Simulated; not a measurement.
# How far is this Ag2S from the hull?

The calculation used DFT PBE, scalar-relativistic, plane waves, PAW. Settings: cutoff 420 eV, Γ-centred meshes spaced at most about 0.3 Å⁻¹ (2π included), Gaussian smearing. No spin polarisation.

Energies over the elements count from the elements' standard structures at the same level, with no fitted energy shifts.

Temperature and zero-point effects are left out. No dispersion correction is applied, so the spacing and binding between layers, chains or molecules are poorly described (P2_1/m), and this can change margins and order among such cells. The reference form of S is held partly by dispersion forces, which this level lacks.

The competitors are the elements and 4 reference phases of this chemical system (from databases or known types: Ag2S, Ag3S, Ag8S, AgS), relaxed at the same level; other known phases may be missing.

The candidate was reached from: 4-connected net, bridging atoms on its edges, bridges bent, changed on relaxing.

```cif
data_structure
_symmetry_space_group_name_H-M 'Im-3m'
_symmetry_Int_Tables_number 229
_cell_length_a 9.4221
_cell_length_b 9.4221
_cell_length_c 9.4221
_cell_angle_alpha 90.000
_cell_angle_beta 90.000
_cell_angle_gamma 90.000
_cell_volume 836.45
loop_
_atom_site_label
_atom_site_type_symbol
_atom_site_symmetry_multiplicity
_atom_site_Wyckoff_symbol
_atom_site_fract_x
_atom_site_fract_y
_atom_site_fract_z
_atom_site_occupancy
Ag1 Ag 12 d 0.25000 0.00000 0.50000 1
S1 S 6 b 0.00000 0.50000 0.00000 1
```

Task: Where does it stand against these competitors?

Result: Not the lowest form: another structure of the same formula lies lower. Its formation energy is 0.133 eV/atom. The lowest competing phase at this composition is this:

```
phase      space group             source  share of atoms  ΔE_f (eV/atom)
 Ag2S  P2_1/m (No. 11)  Materials Project          1.0000          -0.073
```

The candidate lies 0.21 eV/atom above this phase. The candidate matches no cell in the subsets of the Crystallography Open Database and the Materials Project at hand. A phase this far over the hull is unlikely to be made. The Crystallography Open Database lists this formula in another space group (No. 4, 14, 19).
